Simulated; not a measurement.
InAs in the wurtzite structure, relaxed with r2SCAN. Space group P6_3mc (No. 186), hexagonal; conventional cell a = 4.312 Å, c = 7.079 Å, 28.50 Å³ an atom. Around In lie 4 As at 2.64–2.65 Å; around As lie 4 In at 2.64–2.65 Å.

The axes x, y and z are those of this cell:
```
CELL_PARAMETERS angstrom
4.31206 0.00000 0.00000
-2.15603 3.73435 0.00000
0.00000 0.00000 7.07917
ATOMIC_POSITIONS crystal
In 0.33333 0.66667 0.00023
In 0.66667 0.33333 0.50023
As 0.33333 0.66667 0.37477
As 0.66667 0.33333 0.87477
```

Unstrained: With HSE06 the gap is 0.398 eV and direct, at Γ. Meshes: HSE06 6×6×4. Strains are changes of length per length, and xy shears are angles. After each strain the atoms were relaxed again with r2SCAN within the symmetry that the strain leaves, so tilts or polar shifts that break it weren't tested; points keep the names that they have in the unstrained zone. The calculation is spin-unpolarised, and the structure need not be a phase that has been made.

Question: For epitaxial +5.0 % in the xy plane, how far does the free direction move, and what happens to the gap?

Answer: The normal strain at zero normal stress is -2.36 %, 0.47 of the in-plane strain with the sign turned. HSE06: the gap goes from 0.398 to 0.065 eV (-0.333 eV); it turns from direct (Γ) to indirect (Γ–K (0.07) → Γ); so small a gap is at the limit of these settings; with HSE06 the top three valence levels at Γ, grouped 2+1 from the top over 117 meV, become 2+1 over 17 meV.

Question: Apply xy shear, engineering strain (angle) -5.0 %. How far does the gap move, against the unstrained cell?

Answer: HSE06: the gap goes from 0.398 to 0.240 eV (-0.158 eV); with HSE06 the top three valence levels at Γ, grouped 2+1 from the top over 117 meV, become 1+1+1 over 272 meV.

Question: Estimate what isotropic -5.0 % on every length does to the gap.

Answer: HSE06: the gap goes from 0.398 to 1.320 eV (+0.922 eV); with HSE06 the top three valence levels at Γ, grouped 2+1 from the top over 117 meV, become 2+1 over 157 meV.

Question: Apply epitaxial -4.0 % in the xy plane, free normal strain +2.27 %. How far does the gap move, against the unstrained cell?

Answer: HSE06: the gap goes from 0.398 to 0.401 eV (+0.003 eV).

Spin-orbit coupling is left out, which matters wherever the heavy atoms make up the band edges.

Where an edge lies off the special points, it is a point of the mesh or the k point where a search put PBE's edge or least direct gap, reused for the other functionals, whose own edges may lie a little apart.

The meshes of the hybrids are coarse, so their gaps aren't converged to the digits shown.

The splittings at Γ are without spin-orbit coupling, which regroups them where it is of like size or larger.

Run times: 5 timed runs behind this (HSE06 single point; inputs of 4 atoms) took 5 to 7.5 min of wall time each (median 6.3 min), on 4 threads of AMD EPYC (Zen 3). Launch command: `dft run input.yaml --threads 4 --pin off --max-ram 4608MiB --backend cpu --events-out ev --progress --plain --runs-dir out`. The hosts were shared, so the times are rough. The program was a development build.
